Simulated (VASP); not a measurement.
# CdTe (F-43m) in VASP: further runs, part 2 of 2

VASP 6.6.1. Earlier steps stand in the parts before.

**3. Single point, r2SCAN+rVV10 (31.47 Å³/atom)**

This run uses another cell than the first one, of 31.47 Å³/atom.

POSCAR reads:

```
CdTe
1.0
    0.0000000000      3.1573057732      3.1573057732
    3.1573057732      0.0000000000      3.1573057732
    3.1573057732      3.1573057732      0.0000000000
Cd Te
1 1
Direct
    0.0000000000      0.0000000000      0.0000000000
    0.2500000000      0.2500000000      0.2500000000
```

INCAR.step1 reads:

```
SYSTEM = CdTe
PREC = Accurate ; ENCUT = 550
ISMEAR = 0 ; SIGMA = 0.02
LREAL = .False. ; LASPH = .True.
NELM = 120 ; NBANDS = 16
GGA = PE ; ALGO = Normal
EDIFF = 1E-5 ; LWAVE = .True.
LCHARG = .False. ; GGA_COMPAT = .False.
```

INCAR.step2 reads:

```
SYSTEM = CdTe
PREC = Accurate ; ENCUT = 550
EDIFF = 1E-6 ; ISMEAR = 0
SIGMA = 0.02 ; LREAL = .False.
LASPH = .True. ; NELM = 120
ALGO = Normal ; ISIF = 2
LWAVE = .False. ; LCHARG = .False.
METAGGA = R2SCAN ; LMIXTAU = .True.
LUSE_VDW = .True. ; IVDW_NL = 2
BPARAM = 11.95 ; CPARAM = 0.0093
NBANDS = 16 ; ISTART = 1
GGA_COMPAT = .False.
```

KPOINTS reads:

```
regular mesh
0
Gamma
  8 8 8
  0 0 0
```

Potentials or basis: VASP PAW PBE potentials, release 64 (Cd, Te).

Command:

```
$ cat potpaw_PBE.64/Cd/POTCAR potpaw_PBE.64/Te/POTCAR > POTCAR
$ cp INCAR.step1 INCAR
$ mpirun -np 1 vasp_std > vasp.out
$ cp INCAR.step2 INCAR
$ mpirun -np 1 vasp_std > vasp.out
```

OUTCAR:

```text
SYSTEM = CdTe
   PREC = Accurate
   ENCUT = 550
   EDIFF = 1E-6
   ISMEAR = 0
   LREAL = .False.
   LASPH = .True.
   NELM = 120
   ISIF = 2
   METAGGA = R2SCAN
   IVDW_NL = 2
   BPARAM = 11.95
   ISTART = 1

 ion  position               nearest neighbor table
   1  0.000  0.000  0.000-   2 2.73   2 2.73   2 2.73   2 2.73
   2  0.250  0.250  0.250-   1 2.73   1 2.73   1 2.73   1 2.73

  LATTYP: Found a face centered cubic cell.
 ALAT       =     6.3146115464

  Lattice vectors:

 A1 = (   0.0000000000,   3.1573057732,   3.1573057732)
 A2 = (   3.1573057732,   0.0000000000,   3.1573057732)
 A3 = (   3.1573057732,   3.1573057732,   0.0000000000)

Analysis of symmetry for initial positions (statically):
=====================================================================
 Subroutine PRICEL returns:
 Original cell was already a primitive cell.

 Routine SETGRP: Setting up the symmetry group for a
 face centered cubic supercell.

 Subroutine GETGRP returns: Found 24 space group operations
 (whereof 24 operations were pure point group operations)
 out of a pool of 48 trial point group operations.

The static configuration has the point symmetry T_d .

Analysis of symmetry for dynamics (positions and initial velocities):
=====================================================================
 Subroutine PRICEL returns:
 Original cell was already a primitive cell.

 Routine SETGRP: Setting up the symmetry group for a
 face centered cubic supercell.

 Subroutine GETGRP returns: Found 24 space group operations
 (whereof 24 operations were pure point group operations)
 out of a pool of 48 trial point group operations.

The dynamic configuration has the point symmetry T_d .

 Subroutine INISYM returns: Found 24 space group operations
 (whereof 24 operations are pure point group operations),
 and found     1 'primitive' translations

[... 114 lines left out ...]
     AMIX_MAG =   1.60;   BMIX_MAG =  1.00
  volume/ion in A,a.u.               =      31.47       212.40
  Fermi-wavevector in a.u.,A,eV,Ry     =   1.078547  2.038158 15.827159  1.163263
  Thomas-Fermi vector in A             =   2.214488
   LORBIT       =      0    0 simple, 1 ext, 2 COOP (PROOUT), +10 PAW based schemes
   METAGGA = R2SCAN    functional components
   LHFCALC =     F    Hartree Fock is set to
   AEXX    =    0.0000 exact exchange contribution
   IVDW_NL    =     2    kernel type
   BPARAM     =11.9500
   IVDW    =     0    specifies the selected vdW correction
   LEPSILON=     F    determine dielectric tensor
   LRPA    =     F    only Hartree local field effects (RPA)
 non-spin polarized calculation
 Gauss-broadening in eV      SIGMA  =   0.02
  energy-cutoff  :      550.00
  volume of cell :       62.95
 maximum number of plane-waves:      1868
 NGX is ok and might be reduce to    36

 number of electron      18.0000005 magnetization

 Free energy of the ion-electron system (eV)
  ---------------------------------------------------
  ext. energy  EPLUGINS =         0.00000000
  ---------------------------------------------------
  free energy    TOTEN  =       -45.90371603 eV

  energy without entropy =      -45.90371603  energy(sigma->0) =      -45.90371603

 E-fermi :   2.9880     XC(G=0):  -9.5461

 val. band max:        2.8464765403   @ k =   0.0000   0.0000   0.0000
 cond. band min:       4.3347236952   @ k =   0.0000   0.0000   0.0000
 fundamental gap:      1.4882471548
 Fermi energy:         2.9880428602

 k-point     1 :       0.0000    0.0000    0.0000
  band No.  band energies     occupation
      1      -9.1941      2.00000
      2      -6.0111      2.00000
      3      -6.0111      2.00000
      4      -6.0111      2.00000
      5      -5.6565      2.00000
      6      -5.6565      2.00000
[... 433 lines left out ...]
      3      -5.8760      2.00000
      4      -5.6793      2.00000
      5      -5.6504      2.00000
      6      -5.0929      2.00000
[... 8 lines left out ...]
     15      13.5130      0.00000
     16      14.3216      0.00000

 [... further k-points ...]

------------------------ aborting loop because EDIFF is reached ----------------------------------------

  FORCE on cell =-STRESS in cart. coord.  units (eV):
  Direction    XX          YY          ZZ          XY          YZ          ZX
  --------------------------------------------------------------------------------------
  -------------------------------------------------------------------------------------
  Total        2.1054197      2.1054197      2.1054197      0.0000000      0.0000000      0.0000000
  in kB       53.5882205     53.5882205     53.5882205      0.0000000      0.0000000      0.0000000
  external PRESSURE =      53.5882205 kB  Pullay stress =       0.0000000 kB

 VOLUME and BASIS-vectors are now :
 -----------------------------------------------------------------------------
  energy-cutoff  :      550.00
  volume of cell :       62.95
      direct lattice vectors                 reciprocal lattice vectors
     0.000000000  3.157305773  3.157305773    -0.158362869  0.158362869  0.158362869
     3.157305773  0.000000000  3.157305773     0.158362869 -0.158362869  0.158362869
     3.157305773  3.157305773  0.000000000     0.158362869  0.158362869 -0.158362869

 POSITION                                       TOTAL-FORCE (eV/Angst)
 -----------------------------------------------------------------------------------
      0.00000      0.00000      0.00000        -0.000000     -0.000000     -0.000000
      1.57865      1.57865      1.57865         0.000000      0.000000      0.000000
 -----------------------------------------------------------------------------------
    total drift:                                0.000000      0.000000      0.000000

  FREE ENERGIE OF THE ION-ELECTRON SYSTEM (eV)
  ---------------------------------------------------
  free  energy   TOTEN  =       -45.9037160295 eV

  energy  without entropy=      -45.9037160295  energy(sigma->0) =      -45.90371603
```

OSZICAR.step1:

```text
N       E                     dE             d eps       ncg     rms          rms(c)
DAV:   1     0.107628009803E+03    0.10763E+03   -0.87506E+03   928   0.103E+03
DAV:   2    -0.112909957284E+01   -0.10876E+03   -0.10283E+03  1112   0.248E+02
DAV:   3    -0.481846807703E+01   -0.36894E+01   -0.36836E+01  1152   0.472E+01
DAV:   4    -0.485125274514E+01   -0.32785E-01   -0.32782E-01  1376   0.395E+00
DAV:   5    -0.485132395965E+01   -0.71215E-04   -0.71214E-04  1216   0.175E-01    0.665E+00
DAV:   6    -0.463887441752E+01    0.21245E+00   -0.36819E-01  1112   0.785E+00    0.525E+00
DAV:   7    -0.462244107856E+01    0.16433E-01   -0.11934E-01  1088   0.230E+00    0.187E+00
DAV:   8    -0.462314707665E+01   -0.70600E-03   -0.12513E-02   992   0.132E+00    0.522E-01
DAV:   9    -0.462341331042E+01   -0.26623E-03   -0.97319E-04  1104   0.348E-01    0.136E-01
DAV:  10    -0.462347196782E+01   -0.58657E-04   -0.11692E-04  1192   0.101E-01    0.564E-02
DAV:  11    -0.462350478352E+01   -0.32816E-04   -0.60250E-05  1032   0.591E-02    0.261E-02
DAV:  12    -0.462350389773E+01    0.88579E-06   -0.27048E-06   776   0.182E-02
   1 F= -.46235039E+01 E0= -.46235039E+01  d E =-.250509E-13
```

It took 4.6 min on 1 thread of Intel Xeon (Emerald Rapids), shared host; peak memory 0.4 GiB.

What came out:

- Free energy: -45.9037 eV
- Pressure: 5.4 GPa
- Band gap on the k mesh: 1.49 eV

Levels at points of the mesh, in eV from the valence-band top:
```
           k point  band 5  band 6  band 7  band 8  band 9  band 10  band 11  band 12  band 13  band 14
(0.00, 0.00, 0.00)   -8.50   -8.50    0.00    0.00    0.00     1.49     4.93     4.93     4.93     7.97
(0.50, 0.00, 0.00)   -8.49   -8.06   -5.02   -0.92   -0.92     2.28     5.50     5.50     7.34     9.52
(0.50, 0.50, 0.00)   -8.46   -7.88   -4.78   -2.22   -2.22     2.61     2.90     9.90    10.21    10.21
```

Caveat: the cell stands under pressure; the PAW data sets were made with another functional, which shifts forces and pressure a little; spin-orbit coupling is left out, which moves the levels of the heavy elements. r2SCAN opens gaps a little over a GGA but as a rule still falls short of measured ones.

**4. Single point, r2SCAN+rVV10**

This run uses another cell than the first one, of 34.59 Å³/atom.

POSCAR reads:

```
CdTe
1.0
    0.0000000000      3.2581382838      3.2581382838
    3.2581382838      0.0000000000      3.2581382838
    3.2581382838      3.2581382838      0.0000000000
Cd Te
1 1
Direct
    0.0000000000      0.0000000000      0.0000000000
    0.2500000000      0.2500000000      0.2500000000
```

INCAR.step1 reads:

```
ALGO     = Normal         # electronic algorithm
EDIFF    = 1E-5           # SCF threshold, eV
ENCUT    = 550            # plane-wave cutoff, eV
GGA      = PE             # functional
GGA_COMPAT= F            
ISMEAR   = 0              # smearing method
LASPH    = T              # aspherical terms in the spheres
LCHARG   = F              # write CHGCAR
LREAL    = F              # projectors in reciprocal space
LWAVE    = T              # write WAVECAR
NBANDS   = 16             # bands
NELM     = 120            # most SCF steps
PREC     = Accurate       # precision mode
SIGMA    = 0.02           # smearing width, eV
```

INCAR.step2 reads:

```
ALGO     = Normal         # electronic algorithm
BPARAM   = 11.95        
CPARAM   = 0.0093       
EDIFF    = 1E-6           # SCF threshold, eV
ENCUT    = 550            # plane-wave cutoff, eV
GGA_COMPAT= F            
ISIF     = 2              # what is computed and relaxed
ISMEAR   = 0              # smearing method
ISTART   = 1            
IVDW_NL  = 2            
LASPH    = T              # aspherical terms in the spheres
LCHARG   = F              # write CHGCAR
LMIXTAU  = T            
LREAL    = F              # projectors in reciprocal space
LUSE_VDW = T            
LWAVE    = F              # write WAVECAR
METAGGA  = R2SCAN         # meta-GGA
NBANDS   = 16             # bands
NELM     = 120            # most SCF steps
PREC     = Accurate       # precision mode
SIGMA    = 0.02           # smearing width, eV
```

KPOINTS reads:

```
k-points
0
Gamma
  8 8 8
```

Command:

```
$ cat potpaw_PBE.64/Cd/POTCAR potpaw_PBE.64/Te/POTCAR > POTCAR
$ cp INCAR.step1 INCAR
$ mpirun -np 1 vasp_std > vasp.out
$ cp INCAR.step2 INCAR
$ mpirun -np 1 vasp_std > vasp.out
```

Wall time 4 min (1 thread of Intel Xeon (Emerald Rapids), shared host); peak memory 0.41 GiB.

It converged, with:

| Item | Value |
| --- | --- |
| Free energy | -46.0050 eV |
| Pressure | 0.3 GPa |
| Band gap on the k mesh | 1.18 eV |

Levels at points of the mesh, in eV from the valence-band top:
| k point | band 7 | band 8 | band 9 | band 10 | band 11 | band 12 |
| --- | --- | --- | --- | --- | --- | --- |
| (0.00, 0.00, 0.00) | 0.00 | 0.00 | 0.00 | 1.18 | 5.02 | 5.02 |
| (0.50, 0.00, 0.00) | -4.42 | -0.77 | -0.77 | 2.18 | 5.56 | 5.56 |
| (0.50, 0.50, 0.00) | -4.28 | -1.87 | -1.87 | 2.83 | 2.95 | 9.30 |

Caveat: the PAW data sets were made with another functional, which shifts forces and pressure a little; spin-orbit coupling is left out, which moves the levels of the heavy elements.

**5. Single point, r2SCAN+rVV10 (32.51 Å³/atom)**

This run uses another cell than the first one, of 32.51 Å³/atom.

POSCAR reads:

```
CdTe
1.0
    0.0000000000      3.1916270031      3.1916270031
    3.1916270031      0.0000000000      3.1916270031
    3.1916270031      3.1916270031      0.0000000000
Cd Te
1 1
Direct
    0.0000000000      0.0000000000      0.0000000000
    0.2500000000      0.2500000000      0.2500000000
```

INCAR.step1 reads:

```
  PREC = Accurate
  ENCUT = 550
  ISMEAR = 0
  SIGMA = 0.02
  LREAL = False
  LASPH = True
  NELM = 120
  NBANDS = 16
  GGA = PE
  ALGO = Normal
  EDIFF = 1E-5
  LWAVE = True
  LCHARG = False
  GGA_COMPAT = False
```

INCAR.step2 reads:

```
  PREC = Accurate
  ENCUT = 550
  EDIFF = 1E-6
  ISMEAR = 0
  SIGMA = 0.02
  LREAL = False
  LASPH = True
  NELM = 120
  ALGO = Normal
  ISIF = 2
  LWAVE = False
  LCHARG = False
  METAGGA = R2SCAN
  LMIXTAU = True
  LUSE_VDW = True
  IVDW_NL = 2
  BPARAM = 11.95
  CPARAM = 0.0093
  NBANDS = 16
  ISTART = 1
  GGA_COMPAT = False
```

KPOINTS reads:

```
regular mesh
0
Gamma
  8 8 8
```

Command:

```
$ cat potpaw_PBE.64/Cd/POTCAR potpaw_PBE.64/Te/POTCAR > POTCAR
$ cp INCAR.step1 INCAR
$ mpirun -np 1 vasp_std > vasp.out
$ cp INCAR.step2 INCAR
$ mpirun -np 1 vasp_std > vasp.out
```

Wall time 2.5 min (1 thread of Intel Xeon 8481C, shared host); peak memory 0.4 GiB.

The run converged. Its results:

```
Free energy            : -45.9600 eV
Pressure               : 3.4 GPa
Band gap on the k mesh : 1.38 eV
```

Levels at points of the mesh, in eV from the valence-band top:
```csv
k point,band 7,band 8,band 9,band 10,band 11,band 12
"(0.00, 0.00, 0.00)",0.00,0.00,0.00,1.38,4.96,4.96
"(0.50, 0.00, 0.00)",-4.80,-0.87,-0.87,2.25,5.52,5.52
"(0.50, 0.50, 0.00)",-4.61,-2.09,-2.09,2.69,2.92,9.68
```

Caveat: the cell stands under pressure; the PAW data sets were made with another functional, which shifts forces and pressure a little; spin-orbit coupling is left out, which moves the levels of the heavy elements. r2SCAN opens gaps a little over a GGA but as a rule still falls short of measured ones.

**6. Summary**

```csv
cell,gap on the mesh (eV),pressure (GPa)
"a = 4.698 Å, angles 60.0°, 2 atoms",0.99,-2.0
"a = 4.465 Å, angles 60.0°, 2 atoms",1.49,5.4
"a = 4.608 Å, angles 60.0°, 2 atoms",1.18,0.3
"a = 4.514 Å, angles 60.0°, 2 atoms",1.38,3.4
```

Alike in all rows: task single point; level r2SCAN+rVV10; potentials or basis VASP PAW PBE potentials, release 64 (Cd, Te); no spin polarisation; k mesh 8 × 8 × 8; cutoff (eV) 550; smearing gaussian 0.02 eV.

Caveats: the PAW data sets were made with another functional, which shifts forces and pressure a little; spin-orbit coupling is left out, which moves the levels of the heavy elements; the cell stands under pressure (at least some runs).

Total energies depend on the potentials used, so only differences within one code and one set of settings carry meaning.

**7. Comparison with measurements**

Step 4. Against the measured gap of CdTe, 1.607 eV (0 K; a printed reference work, data compilation), the calculated 1.18 eV is off by -0.43 eV. Spin-orbit coupling on Cd, Te is left out. The value is that of r2SCAN+rVV10, without temperature or zero-point motion.
